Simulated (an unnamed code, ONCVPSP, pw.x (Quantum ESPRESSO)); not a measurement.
Pa: one change to the ONCV potential, in the atom and in the bcc crystal

protactinium (Pa), optimised norm-conserving Vanderbilt (ONCV), made with ONCVPSP 4.0.1.1 (patched build) (PBE, scalar-relativistic). Core [Xe] 4f14 5d10, reference 5f2 6s2 6p6 6d1 7s1 7p1. Waves: 6s+7s: rc 2.00 bohr, ncon 3, nbas 7, qcut 5.1 1/bohr, 2 projectors; 6p+7p: rc 3.25 bohr, ncon 4, nbas 7, qcut 4.7 1/bohr, 3 projectors, debl 2.6 Ha; 6d: rc 3.65 bohr, ncon 4, nbas 8, qcut 3.5 1/bohr, 2 projectors, debl 1.8 Ha; 5f: rc 2.00 bohr, ncon 3, nbas 8, qcut 7.7 1/bohr, 1 projector. Local part: polynomial inside 2.00 bohr (lpopt 2, dvloc0 3 Ha). Core correction: Teter function, fcfact 3.5, rcfact 1.6.

Change: core correction Teter function, fcfact 3.5, rcfact 1.32.

Cutoffs, loose and tight: the cutoffs (Ha) at which the residual kinetic energy of the hardest occupied pseudo-wave falls to 1 and 0.1 mHa per electron. They do not see the model core or the augmentation charge, which bear on the density cutoff. Test errors are all-electron minus pseudo excitation energies from the reference, over the configurations 5f2 6s2 6p6 6d1 7s2 7p0; 5f2 6s2 6p6 6d1 7s1 7p0; 5f2 6s2 6p6 6d1 7s0 7p0; 5f1 6s2 6p6 6d0 7s0 7p0; variants that change the core or the reference have their own tests.

Crystal test: bcc Pa in pw.x 7.5, no spin, 13³ k-points, Fermi–Dirac smearing 0.01 Ry, cutoffs set for each file from its atomic test. The reference is all-electron LAPW (unnamed code) with the same functional, mesh and smearing; V0 and B0 come from Birch–Murnaghan fits to the pressures at five volumes. Errors are pseudo minus all-electron; Δ is the rms difference of the E(V) curves that follow from these fits, minima aligned, over ±6 % about the mean V0. Mesh and smearing are coarse, so the numbers serve the comparison and aren't converged zero-temperature values; the lattice is a test structure that the element need not adopt.

All-electron: a0 = 3.683 Å (V0 = 24.98 Å³/atom), B0 = 88.9 GPa.

Question: Does the change bring the crystal closer to the all-electron result?

Answer: The mean pressure error goes from +1.78 to +1.41 GPa, so the change moves the solid closer to the all-electron pressures. The B0 error goes the other way, from +0.8 to +1.9 %.

```csv
quantity,base,changed
outcome (atom),generated,generated
"cutoff, loose (atom)",25 Ha,25 Ha
"cutoff, tight (atom)",27 Ha,27 Ha
bound ghosts (atom),none,none
largest test error (meV) (atom),-14 over the solved tests; 1 of 4 tests not solved or not reliable,-7.7 over the solved tests; 1 of 4 tests not solved or not reliable
cutoffs in pw.x (Ry),65/260,65/260
a0 (Å),3.707,3.702
a0 error (%),+0.65,+0.52
B0 error (%),+0.8,+1.9
Δ (meV/atom),9.7,7.8
mean pressure error (GPa),+1.78,+1.41
```

Base: The largest radius (3.65 bohr) exceeds half the bond length (3.02 bohr), so the spheres overlap, which is one possible source of error among others. This is a poor potential for the solid. Atomic configuration tests: 1 of 4 tests not solved or not reliable. Changed file: The largest radius (3.65 bohr) exceeds half the bond length (3.02 bohr), so the spheres overlap, which is one possible source of error among others. This is a poor potential for the solid. Atomic configuration tests: 1 of 4 tests not solved or not reliable.

Cost: of two of the runs behind this (ONCVPSP), the shorter took 7.8 s of wall time and the longer 8.1 s, on one thread of AMD EPYC 7R43. Launch command: `oncvpsp.x < Pa.dat > Pa.out`. The machines were shared, so the times are rough.
